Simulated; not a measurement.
**What DFT gives for BeCo**

```
Be Co
1.0
     2.57427    0.00605    0.00179
     0.00605    2.56392   -0.00192
     0.00179   -0.00192    2.56875
Be Co
1 1
Direct
  0.04684 0.98379 0.00501
  0.50311 0.49973 0.51387
```

Method: PBEsol, no spin polarisation; PAW, plane waves to 420 eV, 7×7×7 (shifted by 0, 0, 0.5 steps) mesh, cold occupations (width 0.0195 eV), atoms fixed.

Q: What is the formation energy?

A: -0.29 eV an atom against the elements' usual phases (free molecules for gases, crystals otherwise, with no correction for O₂ or N₂), so it is bound against them; other compounds may still compete. Relaxing would lower it.

Q: Where is the largest force?

A: The largest is on Be1 (and as large on other atoms): 1.01 eV/Å, components (-0.93, 0.36, 0.21). It makes 146° with the line to a nearest neighbour, Co2 at 2.12 Å, pointing away from it.

Q: Metal or insulator?

A: It is a metal, with about 2.5 states/eV a cell as the mean within 0.25 eV of the Fermi level, mostly Co d (91 %).

Q: Is the cell too large or too small?

A: The pressure is 0.1 GPa (compression positive), so with the atoms held at these fractions the cell is close to zero pressure; the forces are large, so a full relaxation may end otherwise. The principal stresses -2.9, 0.6, 2.4 GPa differ, so its shape would change too.

Origin: a strained cell with displaced atoms, so it need not be a known compound. Caveats: no spin polarisation, so a magnetic state may lie lower; the k mesh is coarse if the cell is a metal.

The run behind this (2 atoms in its input) took 24 s on 2 threads (processor not recorded). The program was a development build.
